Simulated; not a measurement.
The calculation used DFT PBE, scalar-relativistic, plane waves, PAW. All cells share a 420 eV cutoff and Γ-centred k meshes spaced at most about 0.3 Å⁻¹ (about 0.25 or finer for metals, 2π included). Collinear spin in cells that started with moments and kept them past the coarse steps, no spin elsewhere.

These are static total energies at zero pressure. All come from trial cells, and lower structures may exist.

**Question.** These unrelaxed guesses for Al₃VF are each relaxed within their symmetry. Order them by the energy at which they end, lowest first.
1.

```
Al V F
1.0
     3.77352    0.00000    0.00000
     0.00000    3.77352    0.00000
     0.00000    0.00000    4.78042
Al V F
3 1 1
Direct
  0.00000 0.50000 0.50000
  0.50000 0.00000 0.50000
  0.50000 0.50000 0.10760
  0.50000 0.50000 0.66500
  0.00000 0.00000 0.00000
```

2.

```
Al V F
1.0
     4.50234    0.00000    0.00000
     0.00000    4.50234    0.00000
     0.00000    0.00000    3.56533
Al V F
3 1 1
Direct
  0.00000 0.50000 0.17049
  0.50000 0.00000 0.82951
  0.50000 0.50000 0.50000
  0.00000 0.00000 0.00000
  0.50000 0.50000 0.00000
```

3.

```
Al V F
1.0
    -2.40470    2.49410    2.90164
     2.40470   -2.49410    2.90164
     2.40470    2.49410   -2.90164
Al V F
3 1 1
Direct
  0.74684 0.74684 0.00000
  0.25316 0.25316 0.00000
  0.00000 0.50000 0.50000
  0.50000 0.00000 0.50000
  0.00000 0.00000 0.00000
```

4.

```
Al V F
1.0
     4.14214    0.00000    0.00000
     0.00000    4.14214    0.00000
     0.00000    0.00000    4.14214
Al V F
3 1 1
Cartesian
  2.0711 2.0711 0.0000
  0.0000 2.0711 2.0711
  2.0711 0.0000 2.0711
  0.0000 0.0000 0.0000
  2.0711 2.0711 2.0711
```

**Answer.** 3 (ends in Immm, 0 meV/atom), 4 (ends in Pm-3m, antiperovskite type, 85 meV/atom), 1 (ends in P4mm, 281 meV/atom), 2 (ends in P4/mmm, 0.40 eV/atom).

No Hubbard U is applied to the 3d shell of V. The magnetic state reached may not be the lowest. Trial moments died out on the coarse mesh in Pm-3m, P4mm and P4/mmm; another magnetic start might hold. Cells relaxed within their symmetry can be saddle points. Some types were kept out of the candidates beforehand, so the set may lack a known form.

Wall time of the runs with 5 atoms in the input, where recorded: PBE single point (3 runs), 4.7 to 24 s each; PBE cell relaxation (4 runs), 25 s to 5.4 min each. They ran on one thread of Arm Neoverse V2. Launch command: `dft run input.yaml --threads 1 --pin off --max-ram 2560MiB --backend cpu --events-out ev --progress --plain --runs-dir out`. The times give a sense of scale, and aren't a controlled comparison. The hosts were shared, so the times are rough. The program was a development build.
